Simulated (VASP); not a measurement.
Crystal: CrTe2.

```
Cr Te
1.0
     0.00000    3.25960    3.25960
     3.25960    0.00000    3.25960
     3.25960    3.25960    0.00000
Cr Te
1 2
Direct
  0.00000 0.00000 0.00000
  0.25000 0.25000 0.25000
  0.75000 0.75000 0.75000
```

The cell comes from a database or a generator and needn't be the stable form of this composition.

Base run:

| Property | Result |
| --- | --- |
| Program | VASP 6.6.1 |
| Functional | PBE |
| Potentials or basis | VASP PAW PBE potentials, release 64 (Cr_pv, Te) |
| Cutoff | 520 eV |
| k mesh | 5 × 5 × 5 |
| Occupations | gaussian, width 0.05 eV |
| Spin | collinear spin, random start |
| Starting moments | [-1.12, 0.0, 0.0] μB |
| Hubbard terms | Cr d U = 3 eV |

Its results: band gap on the k mesh none (metal or under the smearing width); pressure 13.1 GPa; net moment -2.93 μB per cell; site moments Cr -3.47; Te +0.28 μB.

The run is repeated on the same cell with these changes: hubbard terms from Cr d U = 3 eV to Cr d U = 2 eV; moments at the start from [-1.12, 0.0, 0.0] to [-0.95, 0.0, 0.0]. What comes out?

Band gap on the k mesh none (metal or under the smearing width); pressure 11.1 GPa; net moment -2.69 μB per cell; site moments Cr -3.20; Te +0.27 μB.

Caveats: a cell with one magnetic atom can't hold antiferromagnetic order, which such compounds often take; the U is typed as a test and isn't derived for this compound.

Timing: of two timed runs behind this (PBE+U single point; inputs of 3 atoms), the shorter took 28 s of wall time and the longer 35 s, on one MPI rank of AMD EPYC 9R45 (Zen 5). Launch command: `mpirun -np 1 vasp_std > vasp.out`. The hosts were shared with other jobs.
